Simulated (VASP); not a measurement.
Crystal: MnN.

```
Mn N
1.0
     0.00000    2.77868    2.77868
     2.77868    0.00000    2.77868
     2.77868    2.77868    0.00000
Mn N
2 2
Cartesian
  0.0000 0.0000 0.0000
  1.3893 1.3893 1.3893
  4.1680 4.1680 4.1680
  2.7787 2.7787 2.7787
```

The cell was built by a generator and needn't be a form met in nature.

- Program: VASP 6.6.1
- Task: relaxation of cell and atoms
- Functional: PBE
- Potentials or basis: VASP PAW PBE potentials, release 64 (Mn_pv, N)
- Cutoff: 600 eV
- k mesh: 8 × 8 × 8
- Occupations: gaussian, width 0.05 eV
- Spin: collinear spin, ferromagnetic start
- Starting moments: [4.0, 4.0, 0.0, 0.0] μB

At the start: pressure -27.3 GPa; volume 10.73 Å³/atom.

Where does the relaxation end?

Over 6 steps the energy falls by 208.8 meV/atom and the volume is 8.72 Å³/atom (-18.7 %); space group Fd-3m (No. 227, to 0.05 Å); moment 2.62 μB per cell.

The path:
```tsv
step	energy change (eV)	largest force (eV/Å)	pressure (GPa)	volume (Å³)
1	0.0000	0.0000	-27.32	42.91
2	-0.7070	0.0000	18.65	32.52
3	-0.8352	0.0000	-0.40	34.93
4	-0.8351	0.0000	0.66	34.79
5	-0.8351	0.0000	-0.52	34.96
6	-0.8353	0.0000	0.00	34.88
```

Final structure:
```
CELL_PARAMETERS angstrom
0.00000 2.59331 2.59331
2.59331 0.00000 2.59331
2.59331 2.59331 0.00000
ATOMIC_POSITIONS crystal
Mn 0.00000 0.00000 0.00000
Mn 0.25000 0.25000 0.25000
N 0.75000 0.75000 0.75000
N 0.50000 0.50000 0.50000
```

Caveat: the volume moved by over 15 % at a fixed basis, so the end points are rough; the moment fell far below its start of 4 μB, so a state of higher moment may lie lower in energy; only a ferromagnetic start was run, and an antiferromagnetic order may lie lower in energy.

Run time: the PBE cell relaxation behind this (4 atoms in its input) took 6.7 min of wall time on one MPI rank of AMD EPYC 7R13 (Zen 3). Command: `mpirun -np 1 vasp_std > vasp.out`. The host was shared, so the time is rough.
